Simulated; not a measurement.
Run, LaNi2As2

The input, for the program (plane waves, PAW):

```yaml
crystal:
  lattice:
    - [0.0, 4.160135, 0.0]
    - [4.160135, 0.0, 0.0]
    - [2.080068, 2.080068, -5.000053]
  atoms:
    - { symbol: As, position: [0.376, 0.376, 0.248] }
    - { symbol: As, position: [0.624, 0.624, 0.752] }
    - { symbol: La, position: [0.0, 0.0, 0.0] }
    - { symbol: Ni, position: [0.75, 0.25, 0.5] }
    - { symbol: Ni, position: [0.25, 0.75, 0.5] }
  symmetry: { tolerance: 0.0003 }
kpoints:
  mp_grid: { grid: [9, 9, 9], shift: [0, 0, 0] }
  band_path:
    path:
      - [0.0, 0.0, 0.0]
      - [0.5, 0.5, 0.5]
      - [0.5, 0.5, 0.25]
      - [0.0, 0.5, 0.0]
      - [0.0, 0.0, 0.0]
      - [0.0, 0.0, -0.5]
      - [0.0, 0.41346822, -0.29326589]
      - [0.0, 0.58653178, 0.29326589]
      - [0.0, 0.0, 0.0]
      - [0.5, 0.5, 0.5]
      - [0.41346822, 0.58653178, 0.5]
    npoints: 6
magnetization:
  spin_polarized: false
scf:
  occupations: { method: fermi_dirac, width: 0.0242 }
  lower_state_search: "off"
  max_iter: 200
hamiltonian:
  pseudopotentials: { kind: paw }
  xc: pbe
basis:
  ecutwfc: 420
  fft_grid_basis: typed
output:
  forces: true
  stress: true
  eigenvalues: true
  bader: true
  populations: true
  elf: true
  write_potential: true
  volumetric_format: npy
  dos:
    e_range: [-12, 8]
    de: 0.05
    projected: { site_lists: { As: [As], La: [La], Ni: [Ni] } }
checkpoint:
  read: saved_state
```

The saved state is an earlier solution for the same cell, perhaps on another mesh. 

Output (shortened):

```
La: projections on atomic orbitals take those of the free atom [Kr 4d10] 4f0 5s2 5p6 5d1 6s2, of charge +0.00 (hamiltonian.pseudopotentials.projection_atoms); the dataset's partial waves leave at most 1.9e-5 of an orbital's norm unspanned inside its sphere
Pseudopotentials: kind: paw
Pseudopotential: As, paw, valence charge 15, recommended cutoff 420 eV (normal), As.paw
Pseudopotential: La, paw, valence charge 11, recommended cutoff 420 eV (normal), La.paw
Pseudopotential: Ni, paw, valence charge 18, recommended cutoff 420 eV (normal), Ni.paw
Functional definition: PBE
  exchange = pbe_x(kappa = kappa, mu = beta*pi^2/3)
  correlation = pbe_c(beta = beta)
Crystal: 5 atoms, lattice volume = 86.535 Å³
Basis set: ecut = 420 eV, 1677 PW (Γ), exchange–correlation on 60×60×80 points (8 copies of the dense FFT grid, shifted against one another)
Bands: 47, of which v1, the nominal top of the filled ones, is band 39 counted from 1 (38 counted from 0)
Symmetry: 16 space group operations
Space group: I4/mmm (ITA 139), of the structure as read, at distance tolerance 1.3e-3 Å
k-points: 75 of 729
Initial density: read from a saved state, or passed on in memory by an earlier SCF of this step, an earlier step, the calling program or the single point that the run made first
Functional: x = pbe(κ = 0.804, μ = 0.2195), c = pbe(β = 0.0667)
Free energy (F): -27645.8250 eV
Harris-Foulkes:  -27645.8250 eV  (|F-HF|=2.04e-8)
Internal energy: -27645.8223 eV  (E = F + TS)
E sigma→0 (E₀):  -27645.8237 eV
Entropy (-TS):   -0.0027 eV (-0.540 meV/atom)
Fermi energy:    15.1444 eV
--- Per-component energies (eV) ---
  E_band       = -1009.6491
  E_kinetic    = 971.6584
  E_local      = -12574.4562  (includes V_loc(G=0)·N_el)
  E_nonlocal   = 40.9539
  E_hartree    = 5878.4295
  E_xc         = -468.8460
  E_vxc        = -527.0856  (∫ρ·V_xc dr)
  E_paw        = -12361.6776  (= ΣΔE_a)
  E_vpaw       = -677.5817  (= ΣTr[D̂ρ^β])
  E_aug_tail   = 0.0010  (compensation charges beyond the density's cutoff)
  E_ewald      = -9131.8852
  E_smearing   = -0.0027  (= −TS)
--- Stress (GPa, compression-positive) ---
       -1.1045       0.0000       0.0000
        0.0000      -1.1045       0.0000
        0.0000       0.0000       1.9912
  P = ⅓ Tr σ = -0.0726 GPa (-0.726 kbar)
```

Origin: a known structure type with other elements, at an estimated volume, so it need not be a known compound. Caveats: no spin polarisation, so a magnetic state may lie lower; f levels without a U or exact exchange are poorly placed.

The run behind this (5 atoms in its input) took 93 s of wall time on one thread (processor not recorded). The program was a development build.
